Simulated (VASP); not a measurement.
# SnTe (Fm-3m) in VASP: notebook, part 2 of 2

VASP 6.6.1. Earlier steps stand in the parts before.

## (3) Single point, r2SCAN

This run uses another cell than the first one, of 31.28 Å³/atom.

File POSCAR:

```
SnTe
1.0
    0.0000000000      3.1508500000      3.1508500000
    3.1508500000      0.0000000000      3.1508500000
    3.1508500000      3.1508500000      0.0000000000
Sn Te
1 1
Direct
    0.0000000000      0.0000000000      0.0000000000
    0.5000000000      0.5000000000      0.5000000000
```

File INCAR.step1:

```
PREC = Accurate ; ENCUT = 550
ISMEAR = 0 ; SIGMA = 0.01
LREAL = False ; LASPH = True
NELM = 120 ; NBANDS = 17
GGA = PE ; ALGO = Normal
EDIFF = 1E-5 ; LWAVE = True
LCHARG = False ; GGA_COMPAT = False
```

File INCAR.step2:

```
PREC = Accurate ; ENCUT = 550
EDIFF = 1E-6 ; ISMEAR = 0
SIGMA = 0.01 ; LREAL = False
LASPH = True ; NELM = 120
ALGO = Normal ; ISIF = 2
LWAVE = False ; LCHARG = True
METAGGA = R2SCAN ; LMIXTAU = True
LELF = True ; LVHAR = True
NBANDS = 17 ; ISTART = 1
GGA_COMPAT = False
```

File KPOINTS:

```
Automatic mesh
0
Gamma
  6 6 6
```

Potentials or basis: VASP PAW PBE potentials, release 64 (Sn_d, Te).

On the command line:

```console
$ cat potpaw_PBE.64/Sn_d/POTCAR potpaw_PBE.64/Te/POTCAR > POTCAR
$ cp INCAR.step1 INCAR
$ mpirun -np 1 vasp_std > vasp.out
$ cp INCAR.step2 INCAR
$ mpirun -np 1 vasp_std > vasp.out
```

OUTCAR:

```text
PREC = Accurate
   ENCUT = 550
   EDIFF = 1E-6
   ISMEAR = 0
   LREAL = False
   LASPH = True
   NELM = 120
   ISIF = 2
   METAGGA = R2SCAN
   ISTART = 1

 ion  position               nearest neighbor table
   1  0.000  0.000  0.000-   2 3.15   2 3.15   2 3.15   2 3.15   2 3.15   2 3.15
   2  0.500  0.500  0.500-   1 3.15   1 3.15   1 3.15   1 3.15   1 3.15   1 3.15

  LATTYP: Found a face centered cubic cell.
 ALAT       =     6.3017000000

  Lattice vectors:

 A1 = (   0.0000000000,   3.1508500000,   3.1508500000)
 A2 = (   3.1508500000,   0.0000000000,   3.1508500000)
 A3 = (   3.1508500000,   3.1508500000,   0.0000000000)

Analysis of symmetry for initial positions (statically):
=====================================================================
 Subroutine PRICEL returns:
 Original cell was already a primitive cell.

 Routine SETGRP: Setting up the symmetry group for a
 face centered cubic supercell.

 Subroutine GETGRP returns: Found 48 space group operations
 (whereof 48 operations were pure point group operations)
 out of a pool of 48 trial point group operations.

The static configuration has the point symmetry O_h .

Analysis of symmetry for dynamics (positions and initial velocities):
=====================================================================
 Subroutine PRICEL returns:
 Original cell was already a primitive cell.

 Routine SETGRP: Setting up the symmetry group for a
 face centered cubic supercell.

 Subroutine GETGRP returns: Found 48 space group operations
 (whereof 48 operations were pure point group operations)
 out of a pool of 48 trial point group operations.

The dynamic configuration has the point symmetry O_h .

 Subroutine INISYM returns: Found 48 space group operations
 (whereof 48 operations are pure point group operations),
 and found     1 'primitive' translations

----------------------------------------------------------------------------------------

                                     Primitive cell

  volume of cell :      62.5624

  direct lattice vectors                    reciprocal lattice vectors
     0.000000000  3.150850000  3.150850000    -0.158687338  0.158687338  0.158687338
     3.150850000  0.000000000  3.150850000     0.158687338 -0.158687338  0.158687338
     3.150850000  3.150850000  0.000000000     0.158687338  0.158687338 -0.158687338

  length of vectors
     4.455974803  4.455974803  4.455974803     0.274854533  0.274854533  0.274854533

  position of ions in fractional coordinates (direct lattice)
     0.000000000  0.000000000  0.000000000
     0.500000000  0.500000000  0.500000000

  ion indices of the primitive-cell ions
   primitive index   ion index
                 1           1
                 2           2

----------------------------------------------------------------------------------------

 KPOINTS: Automatic mesh

Automatic generation of k-mesh.
 Grid dimensions read from file:
 generate k-points for:    6    6    6

 Generating k-lattice:

  Cartesian coordinates                     Fractional coordinates (reciprocal lattice)
    -0.026447890  0.026447890  0.026447890     0.166666667  0.000000000  0.000000000
     0.026447890 -0.026447890  0.026447890     0.000000000  0.166666667  0.000000000
     0.026447890  0.026447890 -0.026447890     0.000000000  0.000000000  0.166666667

  Length of vectors
     0.045809089  0.045809089  0.045809089

  Shift w.r.t. Gamma in fractional coordinates (k-lattice)
     0.000000000  0.000000000  0.000000000

 Subroutine IBZKPT returns following result:
 ===========================================

 Found     16 irreducible k-points:

 Following reciprocal coordinates:
            Coordinates               Weight
  0.000000  0.000000  0.000000      1.000000
  0.166667  0.000000  0.000000      8.000000
  0.333333  0.000000  0.000000      8.000000
  0.500000  0.000000  0.000000      4.000000
  0.166667  0.166667  0.000000      6.000000
  0.333333  0.166667  0.000000     24.000000
[... 8 lines left out ...]
 -0.333333  0.333333  0.166667     24.000000
 -0.333333  0.500000  0.166667     12.000000
   k-points           NKPTS =     16   k-points in BZ     NKDIM =     16   number of bands    NBANDS=     17
   number of dos      NEDOS =    301   number of ions     NIONS =      2
   total plane-waves  NPLWV =  46656
   dimension x,y,z NGX =    36 NGY =   36 NGZ =   36
   dimension x,y,z NGXF=    72 NGYF=   72 NGZF=   72
   ions per type =               1   1
   NGX,Y,Z   is equivalent  to a cutoff of  13.43, 13.43, 13.43 a.u.
   NGXF,Y,Z  is equivalent  to a cutoff of  26.86, 26.86, 26.86 a.u.
 SYSTEM =  unknown system
   PREC   = accura    normal or accurate (medium, high low for compatibility)
   ISTART =      1    job   : 0-new  1-cont  2-samecut
   ICHARG =      0    charge: 1-file 2-atom 10-const
   ISPIN  =      1    spin polarized calculation?
   LNONCOLLINEAR =      F non collinear calculations
   LSORBIT =      F    spin-orbit coupling
   LASPH  =      T    aspherical Exc in radial PAW
   ENCUT  =  550.0 eV  40.42 Ry    6.36 a.u.   8.52  8.52  8.52*2*pi/ulx,y,z
   NELM   =    120;   NELMIN=  2; NELMDL=  0     # of ELM steps
   EDIFF  = 0.1E-05   stopping-criterion for ELM
   LREAL  =      F    real-space projection
[... 7 lines left out ...]
   TEBEG  =    0.0;   TEEND  =   0.0 temperature during run
   PSTRESS=    0.0 pullay stress
   NELECT =      20.0000    total number of electrons
   NUPDOWN=      -1.0000    fix difference up-down
   EMIN   =  10.00;   EMAX   =-10.00  energy-range for DOS
   EFERMI =   0.00;   METHOD = LEGACY
   ISMEAR =     0;   SIGMA  =   0.01  broadening in eV -4-tet -1-fermi 0-gaus
   EFERMI_NEDOS =   21; number of points for ismear=-14 and -15
   IALGO  =     38    algorithm
   IMIX   =      4    mixing-type and parameters
     AMIX     =   0.40;   BMIX     =  1.00
     AMIX_MAG =   1.60;   BMIX_MAG =  1.00
  volume/ion in A,a.u.               =      31.28       211.10
  Fermi-wavevector in a.u.,A,eV,Ry     =   1.119387  2.115336 17.048485  1.253028
  Thomas-Fermi vector in A             =   2.256026
   LORBIT       =      0    0 simple, 1 ext, 2 COOP (PROOUT), +10 PAW based schemes
   METAGGA = R2SCAN    functional components
   LHFCALC =     F    Hartree Fock is set to
   AEXX    =    0.0000 exact exchange contribution
   IVDW    =     0    specifies the selected vdW correction
   LEPSILON=     F    determine dielectric tensor
   LRPA    =     F    only Hartree local field effects (RPA)
 non-spin polarized calculation
 Gauss-broadening in eV      SIGMA  =   0.01
  energy-cutoff  :      550.00
  volume of cell :       62.56
 maximum number of plane-waves:      1853
 NGX is ok and might be reduce to    36

 number of electron      19.9999998 magnetization

 Free energy of the ion-electron system (eV)
  ---------------------------------------------------
  ext. energy  EPLUGINS =         0.00000000
  ---------------------------------------------------
  free energy    TOTEN  =       -50.67129281 eV

  energy without entropy =      -50.67127321  energy(sigma->0) =      -50.67128301

 E-fermi :   7.1235     XC(G=0): -10.0675

 val. band max:        7.1081476829   @ k =   0.5000   0.0000   0.0000
 cond. band min:       7.1389170751   @ k =   0.5000   0.0000   0.0000
 fundamental gap:      0.0307693923
 Fermi energy:         7.1235323788

 k-point     1 :       0.0000    0.0000    0.0000
  band No.  band energies     occupation
      1     -15.7461      2.00000
      2     -15.7461      2.00000
      3     -15.7351      2.00000
      4     -15.7351      2.00000
      5     -15.7351      2.00000
      6      -6.4780      2.00000
[... 9 lines left out ...]
     16      11.9833      0.00000
     17      14.0582      0.00000

 k-point     2 :       0.1667    0.0000    0.0000
  band No.  band energies     occupation
      1     -15.7474      2.00000
      2     -15.7474      2.00000
      3     -15.7347      2.00000
      4     -15.7336      2.00000
      5     -15.7336      2.00000
      6      -6.2331      2.00000
[... 9 lines left out ...]
     16      12.5612      0.00000
     17      15.7198      0.00000
[... 261 lines left out ...]
 k-point    16 :      -0.3333    0.5000    0.1667
  band No.  band energies     occupation
      1     -15.7623      2.00000
      2     -15.7449      2.00000
      3     -15.7354      2.00000
      4     -15.7277      2.00000
      5     -15.7237      2.00000
      6      -4.7139      2.00000
[... 9 lines left out ...]
     16      17.4961      0.00000
     17      18.6753      0.00000

------------------------ aborting loop because EDIFF is reached ----------------------------------------

  FORCE on cell =-STRESS in cart. coord.  units (eV):
  Direction    XX          YY          ZZ          XY          YZ          ZX
  --------------------------------------------------------------------------------------
  -------------------------------------------------------------------------------------
  Total        0.6969337      0.6969337      0.6969337     -0.0000000      0.0000000     -0.0000000
  in kB       17.8479705     17.8479705     17.8479705     -0.0000000      0.0000000     -0.0000000
  external PRESSURE =      17.8479705 kB  Pullay stress =       0.0000000 kB

 VOLUME and BASIS-vectors are now :
 -----------------------------------------------------------------------------
  energy-cutoff  :      550.00
  volume of cell :       62.56
      direct lattice vectors                 reciprocal lattice vectors
     0.000000000  3.150850000  3.150850000    -0.158687338  0.158687338  0.158687338
     3.150850000  0.000000000  3.150850000     0.158687338 -0.158687338  0.158687338
     3.150850000  3.150850000  0.000000000     0.158687338  0.158687338 -0.158687338

 POSITION                                       TOTAL-FORCE (eV/Angst)
 -----------------------------------------------------------------------------------
      0.00000      0.00000      0.00000        -0.000000      0.000000     -0.000000
      3.15085      3.15085      3.15085         0.000000      0.000000      0.000000
 -----------------------------------------------------------------------------------
    total drift:                               -0.000000      0.000000      0.000000

  FREE ENERGIE OF THE ION-ELECTRON SYSTEM (eV)
  ---------------------------------------------------
  free  energy   TOTEN  =       -50.6712928065 eV

  energy  without entropy=      -50.6712732120  energy(sigma->0) =      -50.67128301
```

It took 2.4 min on 1 thread of Intel Xeon 8481C, shared host; peak memory 0.22 GiB.

What came out:

| Property | Result |
| --- | --- |
| Free energy | -50.6713 eV |
| Pressure | 1.8 GPa |
| Band gap on the k mesh | 0.03 eV |

Caveat: semilocal functionals underestimate gaps, and a narrow one can read as zero; the PAW data sets were made with another functional, which shifts forces and pressure a little; spin-orbit coupling is left out, which moves the levels of the heavy elements. A k mesh can miss the band edges.

## (4) Single point, r2SCAN

This run uses another cell than the first one, of 32.95 Å³/atom.

File POSCAR:

```
SnTe
1.0
    0.0000000000      3.2058977831      3.2058977831
    3.2058977831      0.0000000000      3.2058977831
    3.2058977831      3.2058977831      0.0000000000
Sn Te
1 1
Direct
    0.0000000000      0.0000000000      0.0000000000
    0.5000000000      0.5000000000      0.5000000000
```

File INCAR.step1:

```
SYSTEM = SnTe
PREC     = Accurate       ! precision mode
ENCUT    = 550            ! plane-wave cutoff, eV
ISMEAR   = 0              ! smearing method
SIGMA    = 0.01           ! smearing width, eV
LREAL    = .False.        ! projectors in reciprocal space
LASPH    = .True.         ! aspherical terms in the spheres
NELM     = 120            ! most SCF steps
NBANDS   = 17             ! bands
GGA      = PE             ! functional
ALGO     = Normal         ! electronic algorithm
EDIFF    = 1E-5           ! SCF threshold, eV
LWAVE    = .True.         ! write WAVECAR
LCHARG   = .False.        ! write CHGCAR
GGA_COMPAT= .False.
```

File INCAR.step2:

```
SYSTEM = SnTe
PREC     = Accurate       ! precision mode
ENCUT    = 550            ! plane-wave cutoff, eV
EDIFF    = 1E-6           ! SCF threshold, eV
ISMEAR   = 0              ! smearing method
SIGMA    = 0.01           ! smearing width, eV
LREAL    = .False.        ! projectors in reciprocal space
LASPH    = .True.         ! aspherical terms in the spheres
NELM     = 120            ! most SCF steps
ALGO     = Normal         ! electronic algorithm
ISIF     = 2              ! what is computed and relaxed
LWAVE    = .False.        ! write WAVECAR
LCHARG   = .False.        ! write CHGCAR
METAGGA  = R2SCAN         ! meta-GGA
LMIXTAU  = .True.       
NBANDS   = 17             ! bands
ISTART   = 1            
GGA_COMPAT= .False.
```

File KPOINTS:

```
Automatic mesh
0
Gamma
  6 6 6
  0 0 0
```

On the command line:

```console
$ cat potpaw_PBE.64/Sn_d/POTCAR potpaw_PBE.64/Te/POTCAR > POTCAR
$ cp INCAR.step1 INCAR
$ mpirun -np 1 vasp_std > vasp.out
$ cp INCAR.step2 INCAR
$ mpirun -np 1 vasp_std > vasp.out
```

Wall time 80 s (1 thread of AMD EPYC (Zen 3), shared host); peak memory 0.19 GiB.

Results (log left out):

| Item | Value |
| --- | --- |
| Free energy | -50.6824 eV |
| Pressure | -0.7 GPa |
| Band gap on the k mesh | 0.19 eV |

Levels at points of the mesh, in eV from the valence-band top:
| k point | band 7 | band 8 | band 9 | band 10 | band 11 | band 12 | band 13 | band 14 |
| --- | --- | --- | --- | --- | --- | --- | --- | --- |
| (0.00, 0.00, 0.00) | -4.91 | -2.29 | -2.29 | -2.29 | 3.37 | 3.37 | 3.37 | 5.11 |
| (0.50, 0.00, 0.00) | -8.48 | -1.94 | -1.94 | 0.00 | 0.19 | 0.41 | 0.41 | 8.12 |
| (0.50, 0.50, 0.00) | -6.68 | -5.56 | -3.81 | -3.81 | 2.57 | 4.90 | 4.90 | 6.36 |

Caveat: semilocal functionals underestimate gaps, and a narrow one can read as zero; the PAW data sets were made with another functional, which shifts forces and pressure a little; spin-orbit coupling is left out, which moves the levels of the heavy elements.

## (5) The runs side by side

```tsv
cell	gap on the mesh (eV)	pressure (GPa)
a = 4.334 Å, angles 60.0°, 2 atoms	0.05	6.8
a = 4.456 Å, angles 60.0°, 2 atoms	0.03	1.8
a = 4.534 Å, angles 60.0°, 2 atoms	0.19	-0.7
```

Alike in all rows: task single point; level r2SCAN; potentials or basis VASP PAW PBE potentials, release 64 (Sn_d, Te); no spin polarisation; k mesh 6 × 6 × 6; cutoff (eV) 550; smearing gaussian 0.01 eV.

Caveats: semilocal functionals underestimate gaps, and a narrow one can read as zero; the PAW data sets were made with another functional, which shifts forces and pressure a little; spin-orbit coupling is left out, which moves the levels of the heavy elements; the cell stands under pressure (at least some runs).

Absolute energies hang on the potentials; compare differences alone.

## (6) Comparison with measurements

Step 4. Measured gap of SnTe: 0.18 eV (direct; 300 K; a printed reference work, textbook). This calculation gives 0.19 eV (+0.01 eV). Spin-orbit coupling on Sn, Te is left out. The value is that of r2SCAN on a finite k mesh, which can miss the band edges, without temperature or zero-point motion.
